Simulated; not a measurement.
# Polymorphs of NbWS5

Computed with DFT PBE, scalar-relativistic, plane waves, PAW. Settings: cutoff 420 eV, Γ-centred meshes spaced at most about 0.3 Å⁻¹, and about 0.25 Å⁻¹ or finer for metals (2π included), Gaussian smearing. No spin polarisation.

The zero of energy is the elements' standard structures at the same level; no fitted shifts are applied.

These are static total energies at zero pressure. Only the structures computed here compete, so a lower one can exist. Weakly bound directions are ill-defined at this level, which has no dispersion term (Pmn2_1, Pm, P2_1/m), and this can change margins and order among such cells. These runs have no spin–orbit coupling, which can matter for W. The reference form of S is held partly by dispersion forces, which this level lacks.

Invented guesses were relaxed alike, and ends that match in structure were merged. ΔE counts from the first row. Coordination counts S atoms around Nb and W (those within 1.25 times the shortest such distance or 1.15 times the sum of covalent radii, 1.27 where that leaves under three; a plus sign parts nearer from farther groups). The ends were matched against large subsets of the Crystallography Open Database and the Materials Project, so a missing match doesn't prove that a structure is unreported.

| # | reached from | type and space group | atoms | Å³/atom | coordination | ΔE (meV/atom) | gap on mesh (eV) | in databases |
| --- | --- | --- | --- | --- | --- | --- | --- | --- |
| 1 | a cell proposed by chemical analogy, changed on relaxing | Pmn2_1 (No. 31) | 14 | 22.0 | Nb 6+2, W 6 | 0 | 0.00 | no match |
| 2 | a cell proposed by chemical analogy | Pm (No. 6) | 14 | 23.3 | Nb 6, W 7 | 138 | 0.00 | no match |
| 3 | a cell proposed by chemical analogy | P2_1/m (No. 11) | 14 | 31.6 | Nb 1+4, W 2+3 | 276 | 0.00 | no match |

The lowest: Space group Pmn2_1 (No. 31), orthorhombic, a = 3.280 Å, b = 17.643 Å, c = 5.321 Å. Nb is surrounded by 6 S at 2.51–2.53 Å, 2 S at 2.78–2.79 Å and 2 Nb at 3.28 Å; W is surrounded by 6 S at 2.39–2.43 Å; S on its first site has 3 W at 2.39–2.43 Å; S on its second site has 3 W at 2.39–2.43 Å; S on its third site has 1 S at 2.07 Å and 2 Nb at 2.53 Å; 2 more sites not described. Its energy over the elements is −0.77 eV/atom. Whether it is stable depends on the other phases of the system, which aren't compared here. An observed structure of this formula, if there is one, may be missing.

```
Nb W S
1.0
     3.27978    0.00000    0.00000
     0.00000   17.64277    0.00000
     0.00000    0.00000    5.32129
Nb W S
2 2 10
Direct
  0.50000 0.92287 0.23408
  0.00000 0.07713 0.73408
  0.50000 0.50001 0.52133
  0.00000 0.49999 0.02133
  0.50000 0.41075 0.18372
  0.50000 0.58924 0.18369
  0.00000 0.41076 0.68369
  0.00000 0.58925 0.68372
  0.00000 0.83089 0.03986
  0.00000 0.83093 0.42836
  0.00000 0.03068 0.23440
  0.50000 0.16907 0.92836
  0.50000 0.16911 0.53986
  0.50000 0.96932 0.73440
```

The second: Space group Pm (No. 6), monoclinic, a = 5.998 Å, b = 3.208 Å, c = 17.178 Å, β = 99.9°. Nb on its first site has 6 S at 2.47–2.51 Å; Nb on its second site is surrounded by 6 S at 2.47–2.51 Å; W on its first site has 7 S at 2.39–2.57 Å; S on its first site has 3 Nb at 2.47–2.51 Å; 10 more sites not described. Counting S atoms around Nb and W, the first has Nb 6+2, W 6 and the second has Nb 6, W 7. The first holds S–S pairs (shortest 2.07 Å); in the second the shortest S–S distance is 2.87 Å. Cells relaxed within their symmetry can be saddle points. Some candidate types were left out of the draw beforehand, so a known form may be missing.
